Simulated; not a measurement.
Input

```yaml
crystal:
  lattice:
    - [2.399568643, 0.0, 0.0]
    - [-1.1997843215, 2.078087403, 0.0]
    - [0.0, 0.0, 3.8656883379]
  atoms:
    - { symbol: Co, position: [0.3333333333, 0.6666666667, 0.25] }
    - { symbol: Co, position: [0.6666666667, 0.3333333333, 0.75] }
hamiltonian:
  xc: lda
  pseudopotentials:
    kind: paw
    paw:
      Co: "pseudopotentials/Co.paw"
basis:
  ecutwfc: 420
  fft_grid_basis: typed
kpoints:
  mp_grid: { grid: [15, 15, 8], shift: [0, 0, 0] }
magnetization:
  spin_polarized: false
scf:
  occupations: { method: gaussian, width: 0.2 }
  lower_state_search: "off"
output:
  stress: true
```

Output

```
Warning: the record states the generating functional pbe (its physics header spells it `PBE`), which answers neither for hamiltonian.xc's functional nor for the lda family's — results may be inconsistent (PPs are generated against a specific XC)
Engine: dft, aarch64-unknown-linux-gnu
Pseudopotentials: kind: paw
Pseudopotential: Co, paw, valence charge 17, recommended cutoff 420 eV (normal) 
Functional definition: SPW92
  exchange = slater_x
  correlation = pw_c
Crystal: 2 atoms, lattice volume = 19.276 Å³
Basis set: ecut = 420 eV, 379 PW (Γ)
Bands: 21, of which v1, the nominal top of the filled ones, is band 17 counted from 1 (16 counted from 0)
Symmetry: 24 space group operations
Space group: P63/mmc (ITA 194), of the structure as read, at distance tolerance 2.7e-5 Å
k-points: 135 of 1800
Non-local potential: Co, projectors of the file, l = 0: 3, l = 1: 2, l = 2: 3, l = 3: 1
PAW form: soft (Blöchl's): semilocal exchange-correlation on the pseudo side does not see the compensation charge
PAW frozen core: Co, regenerated for the run's functional, and the local potential with it (the file was generated under x = pbe(κ = 0.804, μ = 0.2195149727645171), c = pbe(β = 0.06672455060314922))
PAW one-centre angular grid: Co, 590 points (default); XC on 64 Gauss nodes
Initial density: superposition of atomic densities (neutral atoms: chi_scale 0, normalization atom), corrected by the library's trained network
Initial wavefunctions: pseudopotential atomic-orbital guess
Functional: x = slater, c = lda
SCF iter   1: F=—  HF=-10125.376137 eV  |F-HF|=—  |Δ(HF+E_count)|=         —  Δρ=2.52e-2  dr2=5.22e-2  ethr=1.77e-3  ⟨swp⟩=4.6  Hψ=10277  notcnv=0
SCF iter   2: F=—  HF=-10125.366890 eV  |F-HF|=—  |Δ(HF+E_count)|=   9.25e-3  Δρ=8.89e-3  dr2=6.34e-3  ethr=1.53e-4  ⟨swp⟩=2.5  Hψ=5257  notcnv=0
SCF iter   3: F=—  HF=-10125.365869 eV  |F-HF|=—  |Δ(HF+E_count)|=   1.02e-3  Δρ=1.08e-3  dr2=7.52e-5  ethr=1.86e-5  ⟨swp⟩=2.6  Hψ=4827  notcnv=0
SCF iter   4: F=—  HF=-10125.365854 eV  |F-HF|=—  |Δ(HF+E_count)|=   1.54e-5  Δρ=1.40e-4  dr2=9.10e-7  ethr=2.21e-7  ⟨swp⟩=2.0  Hψ=4328  notcnv=0
SCF iter   5: F=—  HF=-10125.365855 eV  |F-HF|=—  |Δ(HF+E_count)|=   8.32e-7  Δρ=8.31e-5  dr2=2.94e-7  ethr=2.68e-9  ⟨swp⟩=2.0  Hψ=4838  notcnv=0
SCF iter   6: F=-10125.365855 eV  HF=-10125.365855 eV  |F-HF|=3.50e-9  |Δ(HF+E_count)|=   1.26e-7  Δρ=8.89e-6  dr2=3.52e-9  ethr=2.94e-10  ⟨swp⟩=4.5  Hψ=10658  notcnv=0
SCF 1 converged in 6 iterations: F = -10125.365855 eV  dr2 = 3.52e-9
SCF converged after 6 iterations
Free energy (F): -10125.365855 eV
Harris-Foulkes:  -10125.365855 eV  (|F-HF|=3.50e-9)
Internal energy: -10125.267962 eV  (E = F + TS)
E sigma→0 (E₀):  -10125.316908 eV
Entropy (-TS):   -0.097893 eV (-48.946 meV/atom)
Fermi energy:    21.113465 eV
--- Per-component energies (eV) ---
  E_band       = -406.748722
  E_kinetic    = 916.083672
  E_local      = -5328.703777  (includes V_loc(G=0)·N_el)
  E_nonlocal   = 915.855390
  E_hartree    = 2240.093407
  E_xc         = -318.274256
  E_vxc        = -413.225406  (∫ρ·V_xc dr)
  E_paw        = -2903.604963  (= ΣΔE_a)
  E_vpaw       = -976.945895  (= ΣTr[D̂ρ^β])
  E_aug_tail   = 0.000062  (compensation charges beyond the density's cutoff)
  E_ewald      = -5647.553998
  E_core_change = 0.836501  (= ΣΔE_core)
  E_smearing   = -0.097893  (= −TS)
  E_closure    = -0.000000  (closes the sum)
  Σ components = -10125.365855   (vs F -10125.365855, Δ=0.00e0)
--- Stress (GPa, compression-positive) ---
       -0.478068       0.000000      -0.000000
        0.000000      -0.478068      -0.000000
       -0.000000      -0.000000      -0.362317
  P = ⅓ Tr σ = -0.4395 GPa (-4.395 kbar)
```

Command:

```sh
dft run input.yaml --threads 2 --pin off --max-ram 5120MiB --backend cpu --events-out ev --progress --plain --runs-dir out
```

On 2 threads of Arm Neoverse N1 (shared host) this took about 2.5 s of wall time and 4.5 s of CPU time, with 0.31 GiB at the peak.
